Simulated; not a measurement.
All numbers below come from DFT PBE, scalar-relativistic, plane waves, PAW, and for the lanthanide a 4f-in-core norm-conserving potential. Several structures of SmBi from a search were relaxed, and the powder pattern of one of them was computed from 10° to 70° in 2θ (λ = 1.5406 Å).

Cu Kα1 powder pattern (kinematic, no thermal factors).
```tsv
2θ (°)	relative intensity
21.98	1
23.14	40
32.13	100
40.66	35
44.82	9
46.69	1
47.30	6
51.03	10
52.74	25
62.10	21
64.10	5
67.20	4
68.65	23
```

Question: Which structure gives it?
A.

Space group Fm-3m (No. 225). a = 6.431 Å, b = 6.431 Å, c = 6.431 Å, α = 90.00°, β = 90.00°, γ = 90.00°
```json
{"atom": "Sm", "site": "4b", "symmetry": "m-3m", "x": "0.5000", "y": "0.0000", "z": "0.0000"}
{"atom": "Bi", "site": "4a", "symmetry": "m-3m", "x": "0.0000", "y": "0.0000", "z": "0.0000"}
```

B.

Space group P-6m2 (No. 187). a = 4.434 Å, b = 4.434 Å, c = 4.041 Å, α = 90.00°, β = 90.00°, γ = 120.00°
```
atom  site  symmetry       x       y       z
  Sm    1b      -6m2  0.0000  0.0000  0.5000
  Bi    1e      -6m2  0.6667  0.3333  0.0000
```

C.

Space group P4/mmm (No. 123). a = 4.168 Å, b = 4.168 Å, c = 3.467 Å, α = 90.00°, β = 90.00°, γ = 90.00°
```json
{"atom": "Sm", "site": "1b", "symmetry": "4/mmm", "x": "0.0000", "y": "0.0000", "z": "0.5000"}
{"atom": "Bi", "site": "1c", "symmetry": "4/mmm", "x": "0.5000", "y": "0.5000", "z": "0.0000"}
```

Answer: B. Its strongest line, at 2θ = 32.13°, has d = λ/(2 sin θ) = 2.784 Å and is the (1 0 1) reflection of the conventional P-6m2 cell with a = 4.434 Å, c = 4.041 Å. The others have their strongest lines at 27.7° (Fm-3m); 33.6° (P4/mmm). In energy it lies 214 meV/atom above the lowest of those shown.

These are computed cells and needn't be stable.

The lanthanide is trivalent by construction, without f bands, f moments or other valences.

Timing: 3 of the runs behind this (PBE cell relaxation; inputs of 2 atoms) took 18 to 70 s of wall time each, on one thread of Intel Xeon 6975P-C (Granite Rapids). Launch command: `dft run input.yaml --threads 1 --pin off --max-ram 2816MiB --backend cpu --events-out ev --progress --plain --runs-dir out`. The hosts were shared, so the times are rough. The program was a development build.
